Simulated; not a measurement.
Computed with DFT PBE, scalar-relativistic, plane waves, PAW. All cells share a 420 eV cutoff and Γ-centred k meshes spaced at most about 0.3 Å⁻¹ (2π included). No spin polarisation in the final relaxations.

These are static total energies at zero pressure. All come from trial cells, and lower structures may exist.

Question: Which of these relaxed structures of Sc₂AlN₃ is the lowest in energy?
A.

```
Sc Al N
1.0
     3.10211    0.00000    0.00000
    -1.55106    2.68651    0.00000
     0.00000    0.00000    7.54430
Sc Al N
2 1 3
Cartesian
  0.0000 1.7910 5.0931
  1.5511 0.8955 2.4512
  0.0000 0.0000 0.0000
  1.5511 0.8955 6.4095
  0.0000 0.0000 3.7721
  0.0000 1.7910 1.1348
```

B.

```
Sc Al N
1.0
    -1.54114    2.22946    4.61338
     1.54114   -2.22946    4.61338
     1.54114    2.22946   -4.61338
Sc Al N
2 1 3
Direct
  0.16619 0.16619 0.00000
  0.83381 0.83381 0.00000
  0.50000 0.50000 0.00000
  0.00000 0.50000 0.50000
  0.65564 0.15564 0.50000
  0.34436 0.84436 0.50000
```

C.

```
Sc Al N
1.0
     3.43925    0.00000    0.00000
    -1.71963    2.97848    0.00000
     0.00000    0.00000   15.33621
Sc Al N
4 2 6
Cartesian
  0.0000 1.9857 5.1098
  0.0000 1.9857 10.0694
  1.7196 0.9928 2.4013
  1.7196 0.9928 12.7780
  0.0000 1.9857 0.0176
  1.7196 0.9928 7.6857
  0.0000 1.9857 1.9058
  0.0000 1.9857 7.2653
  0.0000 1.9857 12.2090
  1.7196 0.9928 4.5409
  1.7196 0.9928 9.5739
  1.7196 0.9928 14.9334
```

D.

```
Sc Al N
1.0
    -1.56241    1.56241    6.53337
     1.56241   -1.56241    6.53337
     1.56241    1.56241   -6.53337
Sc Al N
2 1 3
Direct
  0.83758 0.83758 0.00000
  0.16242 0.16242 0.00000
  0.50000 0.50000 0.00000
  0.65922 0.65922 0.00000
  0.00000 0.00000 0.00000
  0.34078 0.34078 0.00000
```

Answer: A. It has Sc and Al ordered on rock salt sites, space group P-3m1 (No. 164); the next, B, with Sc and Al ordered on rock salt sites, space group Immm (No. 71), lies 36 meV/atom higher. Counting N atoms around Al and Sc (those within 1.25 times the shortest such distance or 1.15 times the sum of covalent radii), the lowest and the next both have Sc 6, Al 6.

With atoms moved at random, Immm came back. Other cells relaxed within their symmetry can be saddle points. Some types were kept out of the candidates beforehand, so the set may lack a known form.

Cost: 4 of the runs behind this (PBE cell relaxation; inputs of 6 to 12 atoms) needed 15 to 63 s of wall time each, on one thread of AMD EPYC 9R45 (Zen 5). Launch command: `dft run input.yaml --threads 1 --pin off --max-ram 2560MiB --backend cpu --events-out ev --progress --plain --runs-dir out`. The hosts were shared, so the times are rough. The program was a development build.
